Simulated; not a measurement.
CaFCl as a Janus 2H monolayer at its r2SCAN geometry, run in a PAW code at 2 levels of theory. The calculation is spin-unpolarised, and the structure need not be a phase that has been made.

The PBE0 input:
```yaml
crystal:
  lattice:
    - [3.6313244935, 0.0, 0.0]
    - [-1.8156622467, 3.1448192608, 0.0]
    - [0.0, 0.0, 29.9661703168]
  atoms:
    - { symbol: Ca, position: [0.3333333333, 0.6666666667, 0.3077681294] }
    - { symbol: F, position: [0.6666666667, 0.3333333333, 0.3433908866] }
    - { symbol: Cl, position: [0.6666666667, 0.3333333333, 0.2498570203] }
  periodic: [true, true, false]
kpoints:
  mp_grid: { grid: [6, 6, 1] }
  band_path:
    path: [[0.0, 0.0, 0.0], [0.5, 0.0, 0.0], [0.3333333333, 0.3333333333, 0.0]]
    npoints: 1
hamiltonian:
  xc: pbe0
scf:
  occupations: { method: fixed }
  n_extra_bands: 4
output:
  forces: true
  stress: true
  eigenvalues: true
```

Main results, then, where recorded, the levels near the gap in eV from the Fermi energy (columns number the bands from 0), one row a point of the path (Γ, M, K):
```
Crystal: 3 atoms, lattice volume = 342.209 Å³
Symmetry: 6 space group operations
Space group: P3m1 (ITA 156)
```
```
Basis set: ecut = 420 eV, 6605 PW (Γ)
k-points: 7 of 36 (time reversal used)
Exchange kernel: α = 0.2500, full range, Wigner–Seitz truncation, v(0) = 18064.5639 eV·Å³, q-mesh 6×6×1
hybrid outer 1: dexx = +1.155e-2 eV, tail = 1.90e-5 eV
hybrid outer 2: dexx = +7.096e-7 eV, tail = 9.21e-9 eV, Δε = 2.75e-3 eV, ΔF = 1.61e-2 eV/Å
hybrid outer 3: dexx = +2.098e-10 eV, tail = 2.62e-10 eV, Δε = 1.13e-4 eV, ΔF = 1.45e-4 eV/Å
hybrid SCF converged: 3 outer / 15 inner (+3 warm-up)
Free energy (F): -3712.466422 eV
Fermi energy:    -8.824671 eV
--- Forces (eV/Å), atoms counted from 1 ---
  atom   1  Ca      0.00000      0.00000    -0.03252
  atom   2  F       0.00000      0.00000      0.00197
  atom   3  Cl      0.00000      0.00000      0.03057
--- 2D stress c σ (N/m, compression-positive) ---
        0.274385       0.000000       0.000000
        0.000000       0.274385       0.000000
        0.000000       0.000000       0.000000
  P = ½ c Tr σ = 0.2744 N/m
```
```tsv
band_9	band_10	band_11	band_12	band_13	band_14
-0.978	0.000	0.000	6.555	7.873	8.337
-2.133	-0.625	-0.473	6.939	9.126	9.602
-1.703	-1.391	-0.602	7.221	9.300	9.855
```

The PBE0 gap is direct at Γ: 6.55 eV.

Q: Another run on the same cell gave
```
Basis set: ecut = 420 eV, 6605 PW (Γ)
k-points: 7 of 36 (time reversal used)
hybrid outer 1: dexx = +5.029e-1 eV, tail = 2.61e-3 eV
hybrid outer 2: dexx = +1.624e-4 eV, tail = 1.53e-5 eV, Δε = 2.05e-2 eV, ΔF = 1.72e-1 eV/Å
hybrid outer 3: dexx = +1.488e-6 eV, tail = 1.56e-7 eV, Δε = 3.44e-3 eV, ΔF = 8.35e-3 eV/Å
hybrid outer 4: dexx = +9.936e-9 eV, tail = 3.14e-9 eV, Δε = 1.58e-4 eV, ΔF = 1.50e-3 eV/Å
hybrid SCF converged: 4 outer / 24 inner (+4 warm-up)
Free energy (F): -3670.269208 eV
Fermi energy:    -11.764747 eV
--- Forces (eV/Å), atoms counted from 1 ---
  atom   1  Ca      0.00000      0.00000      0.11245
  atom   2  F       0.00000      0.00000      0.18928
  atom   3  Cl      0.00000      0.00000    -0.30186
--- 2D stress c σ (N/m, compression-positive) ---
        2.308757       0.000000       0.000000
        0.000000       2.308757       0.000000
        0.000000       0.000000       0.000000
  P = ½ c Tr σ = 2.3088 N/m
```
```tsv
band_9	band_10	band_11	band_12	band_13	band_14
-1.403	0.000	0.000	10.730	11.425	12.406
-2.639	-0.937	-0.594	13.538	14.487	14.554
-2.065	-1.743	-0.896	13.860	15.646	15.788
```
Which level of theory gave it?

A: It is Hartree-Fock, judged by the exchange loop and the size of the gap (a near hybrid could fit too), on 6×6×1; the blocks that differ from the first input, but for the band path:
```yaml
hamiltonian:
  xc: hf
```
With Hartree-Fock the gap is 10.73 eV and direct, at Γ. With the atoms held, the mean in-plane stress is +2.3 N/m (compression positive). The stress of a hybrid is loosely converged here.

Totals of different functionals can't be compared.

The meshes of the hybrids are coarse, so their gaps aren't converged to the digits shown.

Cost: 5 timed runs behind this (inputs of 3 atoms) took 3.3 to 70 s of wall time each (median 20 s), on 4 threads of AMD EPYC 9R45 (Zen 5). Among them: PBE band structure, 3.3 s; r2SCAN relaxation, 16 s; PBE relaxation, 20 s; PBE0 single point, 61 s. Launch command: `dft run input.yaml --threads 4 --pin off --max-ram 5529MiB --backend cpu --events-out ev --progress --plain --runs-dir out`. Each time covers all that its run computed. The hosts were shared, so the times are rough. The program was a development build.
